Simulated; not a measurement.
Computed with DFT PBE, scalar-relativistic, plane waves, PAW. Settings: cutoff 420 eV, Γ-centred meshes spaced at most about 0.3 Å⁻¹, and about 0.25 Å⁻¹ or finer for metals (2π included), Gaussian smearing. Spin is collinear in cells that carry moments; the others ran without spin or lost their moments.

All energies are static (0 K, no zero-point motion).

Question: Order these relaxed structures of Ti2Te3Pt by energy, lowest first, with the energy over the lowest of them.
A. (no moments) Space group R3m (No. 160), trigonal, a = 7.590 Å, c = 10.017 Å. Around Ti on its first site lie 6 Te at 2.75–2.76 Å and 1 Ti at 3.16 Å; Ti on its second site is surrounded by 1 Pt at 2.20 Å, 3 Te at 2.73 Å and 1 Ti at 3.16 Å; Te has 3 Ti at 2.73–2.76 Å; Pt has 1 Ti at 2.20 Å.
B. (no moments) Space group P6mm (No. 183), hexagonal, a = 6.150 Å, c = 4.332 Å. Around Ti lie 6 Te at 2.79–2.81 Å, 3 Ti at 3.55 Å and 3 Pt at 3.59 Å; Te has 4 Ti at 2.79–2.81 Å, 4 Te at 3.08 Å and 2 Pt at 3.47 Å; Pt is surrounded by 6 Te at 3.47 Å, 6 Ti at 3.59 Å and 6 Te at 4.10 Å.
C. (parallel moments up to 0.7 μB) Space group P6/mmm (No. 191), hexagonal, a = 7.368 Å, c = 3.483 Å. Ti has 6 Te at 2.75 Å; around Te lie 4 Ti at 2.75 Å; around Pt lie 2 Pt at 3.48 Å.

Answer: A (0 meV/atom), C (373 meV/atom), B (384 meV/atom). Counting Te atoms around Pt and Ti (those within 1.25 times the shortest such distance or 1.15 times the sum of covalent radii; a plus sign parts nearer from farther groups; the shortest distance is added where it is long for a bond; a slash parts the counts of unlike sites): A has Ti 3/6, Pt 9+3 from 3.6 Å; C has Ti 6, Pt 12 from 4.1 Å; B has Ti 6, Pt 6+6 from 3.5 Å. All come from invented guesses. The lowest form computed isn't among them: it has space group P-4m2 (No. 115), 20.9 Å³/atom and lies 0.54 eV/atom below the best shown.

The k mesh leaves some 4 meV/atom of noise in the energy of each metallic cell. Spin–orbit coupling, which can matter for Pt and Te, is left out. Another magnetic order may lie lower. Cells relaxed within their symmetry can be saddle points. Some types were kept out of the candidates beforehand, so the set may lack a known form.
